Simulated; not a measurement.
**SnS (rocksalt type): a single-point run**

Aim: a sound single-point run of SnS (rocksalt type). The structure is shown as the input types it.

Computed with an electronic-structure code (DFT, PBE, PAW with the program's default frozen-core files, scalar-relativistic, unless a step's input says otherwise).

## Step 1: The system as given

Symmetry: Fm-3m, No. 225, cubic system. Conventional cell: a = 10.261 Å, b = 10.261 Å, c = 10.261 Å, α = 90.00°, β = 90.00°, γ = 90.00°.

Structure file:

```
CELL_PARAMETERS angstrom
0.00000 5.13051 5.13051
5.13051 0.00000 5.13051
5.13051 5.13051 0.00000
ATOMIC_POSITIONS crystal
Sn 0.00000 0.00000 0.00000
S 0.50000 0.50000 0.50000
```

## Step 2: The calculation

File input.yaml:

```yaml
crystal:
  lattice:
    - [0.0, 5.1305056, 5.1305056]
    - [5.1305056, 0.0, 5.1305056]
    - [5.1305056, 5.1305056, 0.0]
  atoms:
    - { symbol: Sn, position: [0.0, 0.0, 0.0] }
    - { symbol: S, position: [0.5, 0.5, 0.5] }
kpoints:
  mp_grid: { grid: [13, 13, 13] }
scf:
  occupations: { method: fermi_dirac, width: 0.08 }
  max_iter: 75
hamiltonian:
  xc: pbe
  pseudopotentials: { kind: paw }
output:
  forces: true
  stress: true
  eigenvalues: true
  populations: true
```

On the command line:

```console
$ dft run input.yaml --threads 1 --pin off --max-ram 2048MiB --backend cpu --events-out ev --progress --plain --runs-dir out
```

The log of the run (excerpt; [...] marks lines left out):

```text
[...]
Pseudopotentials: kind: paw
Pseudopotential: Sn, paw, valence charge 14, recommended cutoff 420 eV (normal)
Pseudopotential: S, paw, valence charge 6, recommended cutoff 420 eV (normal)
Functional definition: PBE
[...]
Crystal: 2 atoms, lattice volume = 270.091 Å³
Basis set: ecut = 420 eV, 5209 PW (Γ), exchange–correlation on 100×100×100 points (8 copies of the dense FFT grid, shifted against one another)
Bands: 14, of which v1, the nominal top of the filled ones, is band 10 counted from 1 (9 counted from 0)
Symmetry: 48 space group operations
Space group: Fm-3m (ITA 225), of the structure as read, at distance tolerance 6.5e-5 Å
k-points: 84 of 2197
[...]
SCF iter   1: F=—  HF=-6925.017806 eV  |F-HF|=—  |Δ(HF+E_count)|=         —  Δρ=3.65e-2  dr2=1.86e1  ethr=1.77e-3  ⟨swp⟩=6.7  Hψ=6752  notcnv=0
[...]
SCF iter  21: F=-6920.574203 eV  HF=-6920.574203 eV  |F-HF|=4.65e-9  |Δ(HF+E_count)|=   6.12e-9  Δρ=6.86e-7  dr2=5.67e-9  ethr=1.60e-10  ⟨swp⟩=2.8  Hψ=3777  notcnv=0
[...]
SCF converged after 21 iterations
Free energy (F): -6920.574203 eV
[...]
E sigma→0 (E₀):  -6920.477978 eV
Entropy (-TS):   -0.192450 eV (-96.225 meV/atom)
Fermi energy:    -2.537880 eV
[...]
--- Forces (eV/Å), atoms counted from 1 ---
  atom   1  Sn    -0.00000000    -0.00000000    -0.00000000
  atom   2  S      0.00000000    -0.00000000     0.00000000
[...]
--- Stress (GPa, compression-positive) ---
       -1.372910      -0.000000      -0.000000
        0.000000      -1.372910       0.000000
       -0.000000       0.000000      -1.372910
  P = ⅓ Tr σ = -1.3729 GPa (-13.729 kbar)
--- Band table (eV; the first three rows and the last of 84) ---
  k-point 0: bands = ["-25.4901", "-25.4901", "-25.4901", "-25.4881", "-25.4881", "-12.6432", "-9.7091", "-2.7565", "-2.7565", "-2.7565", "-2.2134", "-2.2134", "-2.2134", "1.1737"]
[...]
--- Löwdin populations: 2 sites ---
  site symbol       q [e]
     0     Sn     13.4664
     1      S      6.5070
  spilling = 0.001329 (of n_electrons = 20.000000)
```

Run time: 34 s. Hardware: 1 thread of Arm Neoverse V2, shared host; peak memory 0.61 GiB.

## Step 3: Checking the result

This run ends as converged. Convergence says nothing about whether the input makes sense.

All or some distances are much too long for bonding. The shortest distance in the input is 5.13 Å, between atoms 1 (Sn) and 2 (S).

The cure: start from sensible bond lengths.

## Step 4: A check with that setting changed

Other changes include scf.max_iter.

Changes to input.yaml since step 2:

```diff
@@ -2,5 +2,5 @@
   lattice:
-    - [0.0, 5.1305056, 5.1305056]
-    - [5.1305056, 0.0, 5.1305056]
-    - [5.1305056, 5.1305056, 0.0]
+    - [0.0, 2.8648854366, 2.8648854366]
+    - [2.8648854366, 0.0, 2.8648854366]
+    - [2.8648854366, 2.8648854366, 0.0]
   atoms:
@@ -12,3 +12,2 @@
   occupations: { method: fermi_dirac, width: 0.08 }
-  max_iter: 75
 hamiltonian:
```

On the command line:

```console
$ dft run input.yaml --threads 1 --pin off --max-ram 2048MiB --backend cpu --events-out ev --progress --plain --runs-dir out
```

The main lines of its log:

```text
[...]
Basis set: ecut = 420 eV, 941 PW (Γ), exchange–correlation on 60×60×60 points (8 copies of the dense FFT grid, shifted against one another)
[...]
k-points: 84 of 2197
[...]
SCF iter   1: F=—  HF=-6927.064425 eV  |F-HF|=—  |Δ(HF+E_count)|=         —  Δρ=5.74e-4  dr2=1.22e-4  ethr=1.77e-3  ⟨swp⟩=5.6  Hψ=6679  notcnv=0
preconditioner: auto → none  [insulator: Δε(μ)=0.346 eV  Ē_g=17.698 eV  σ=0.080 eV  W_gap=0.79  n_scr=14 (ndim 8)  ℏωp=24.2 eV  f_vac=0.000  D(μ)=0.09/eV (n_scr^D=0)  ε∞_Penn≈2.9]
SCF iter   2: F=—  HF=-6927.063141 eV  |F-HF|=—  |Δ(HF+E_count)|=   1.28e-3  Δρ=4.15e-4  dr2=5.99e-5  ethr=6.10e-7  ⟨swp⟩=3.0  Hψ=2838  notcnv=0
[...]
SCF iter   5: F=—  HF=-6927.063184 eV  |F-HF|=—  |Δ(HF+E_count)|=   2.39e-6  Δρ=2.78e-5  dr2=4.34e-7  ethr=7.59e-9  ⟨swp⟩=2.0  Hψ=1518  notcnv=0
SCF iter   6: F=-6927.063184 eV  HF=-6927.063184 eV  |F-HF|=5.00e-8  |Δ(HF+E_count)|=   1.12e-7  Δρ=8.68e-6  dr2=4.29e-8  ethr=5.00e-10  ⟨swp⟩=3.7  Hψ=5006  notcnv=0
[...]
SCF converged after 6 iterations
Free energy (F): -6927.063184 eV
[...]
E sigma→0 (E₀):  -6927.062040 eV
[...]
Fermi energy:    9.418090 eV
[...]
  P = ⅓ Tr σ = 3.7662 GPa (37.662 kbar)
[...]
```

It took 3.7 s on 1 thread of Arm Neoverse V2, shared host; peak memory 0.34 GiB.

```tsv
run	ending	energy change	pressure (GPa)	gap (eV)	force (eV/Å)	cycles	time
first try	converged	+3.24 eV/atom	-1.4	0.19	0.00	21	34 s
second try	converged	0	3.8	0.35	0.00	6	3.7 s
```

## Step 5: What came out

| quantity | value |
| --- | --- |
| first try | converged, 21 SCF cycles |
| fault in the input | structure stretched |
| second try | converged, 6 SCF cycles |
| energy (zero set by the potentials) | -6927.0632 eV |
| pressure | 3.77 GPa |
| gap on the mesh | 0.35 eV |
| largest force | 0.000 eV/Å |

Both runs converge, but the first lies +3.24 eV/atom from the second; on mending, the pressure goes from -1.4 to 3.8 GPa, the gap on the mesh goes from 0.19 to 0.35 eV. Only the second answers the question as it was meant.
